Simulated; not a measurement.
These are results of DFT PBE, scalar-relativistic, plane waves, PAW, not measurements. Each cell gets a short relaxation within its symmetry: 420 eV, a coarse mesh through Γ, smearing of 0.15 eV, at most 16 steps to 0.08 eV/Å and 0.8 GPa. No spin polarisation. Energies are free energies per atom, good to about 0.1 eV/atom between metallic cells, end volumes are rough, and groups of ends are read at 0.1 Å.

Two unrelaxed guesses for Bi₃SbO₃:

A.

Space group R3c:H (No. 161). a = 10.700 Å, b = 10.700 Å, c = 8.650 Å, α = 90.00°, β = 90.00°, γ = 120.00°
```csv
atom,site,symmetry,x,y,z
Sb,6a,3.,0.0000,0.0000,0.0000
Bi,18b,1,0.9480,0.2460,0.2650
O,18b,1,0.4467,0.2383,0.4483
```

B.

Space group R-3m:H (No. 166). a = 5.813 Å, b = 5.813 Å, c = 17.391 Å, α = 90.00°, β = 90.00°, γ = 120.00°
```tsv
atom	site	symmetry	x	y	z
Sb	3a	-3m	0.0000	0.0000	0.0000
Bi	6c	3m	0.0000	0.0000	0.7121
Bi	3b	-3m	0.6667	0.3333	0.8333
O	9d	.2/m	0.1667	0.3333	0.8333
```

Task: Which is lower as given, and which after relaxing?

Result: As given, A is lower by 0.50 eV/atom. Relaxed, A is lower by 0.30 eV/atom, so the order holds. A goes from R3c at 20.4 Å³/atom to R3c at 20.6 Å³/atom and gains 0.31 eV/atom. B goes from R-3m at 24.2 Å³/atom to R-3m at 20.6 Å³/atom and gains 0.51 eV/atom. The closest pair in A goes from Sb–O at 2.27 Å to Sb–O at 2.04 Å. The closest pair in B goes from Bi–O at 2.69 Å to Bi–O at 2.21 Å. At the end: counting O atoms around Bi and Sb (those within 1.25 times the shortest such distance or 1.15 times the sum of covalent radii; a plus sign parts nearer from farther groups; the shortest distance is added where it is long for a bond; a slash parts the counts of unlike sites), A has Bi 2+1, Sb 3 and B has Bi 3/6 from 2.8 Å, Sb 6 from 3.1 Å.

Spin–orbit coupling, which can matter for Bi and Sb, is left out.

Cost: of two of the runs behind this (PBE cell relaxation; inputs of 7 to 14 atoms), the shorter took 8 s of wall time and the longer 24 s, on one thread of AMD EPYC 9R45 (Zen 5). Launch command: `dft run input.yaml --threads 1 --pin off --max-ram 2560MiB --backend cpu --events-out ev --progress --plain --runs-dir out`. The hosts were shared with other jobs. The program was a development build.
